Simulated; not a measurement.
## Two states of NiCl2

```
CELL_PARAMETERS angstrom
0.00000 6.02520 0.00000
-1.73933 1.00420 5.67357
1.73933 1.00420 5.67357
ATOMIC_POSITIONS crystal
Cl 0.36350 0.90950 0.90950
Cl 0.86350 0.40950 0.40950
Cl 0.13650 0.59050 0.59050
Cl 0.63650 0.09050 0.09050
Ni 0.00000 0.00000 0.00000
Ni 0.50000 0.50000 0.50000
```

Level: PBE, with U_eff = 5.57 eV on Ni d, V = 0.65 eV between Ni d and Cl p within 2.707 Å (all-electron-ortho-atomic projectors); 420 eV; 3×5×5 Γ-centred mesh; gaussian occupations (width 0.0271 eV); the program, fixed geometry.

State A: Ni5 up, Ni6 up (collinear spin). State B: Ni5 up, Ni6 down (collinear spin).

Compare the two self-consistent states.

State A is lower by 4.4 meV an atom at zero smearing.

```
state  free energy (meV/atom)  largest moment in a small sphere (μB)  net moment (μB/cell)  gap on mesh (eV)  pressure (GPa)  largest force (eV/Å)
    A                     0.0                                   1.52                  4.00              2.77            18.4                  3.51
    B                     4.4                                   1.51                  0.00              2.89            18.6                  3.49
```

Origin: a known structure type with other elements, at an estimated volume, so it need not be a known compound. Caveats: atoms or cell far from equilibrium; gaps of Fe, Co and Ni magnets come out low on these datasets; an odd or shifted mesh can miss the band edges, so this level's true gap may be smaller.

Timing: of two timed runs behind this (inputs of 6 atoms), the shorter needed 89 s of wall time and the longer 97 s, on one thread (processor not recorded). The program was a development build.
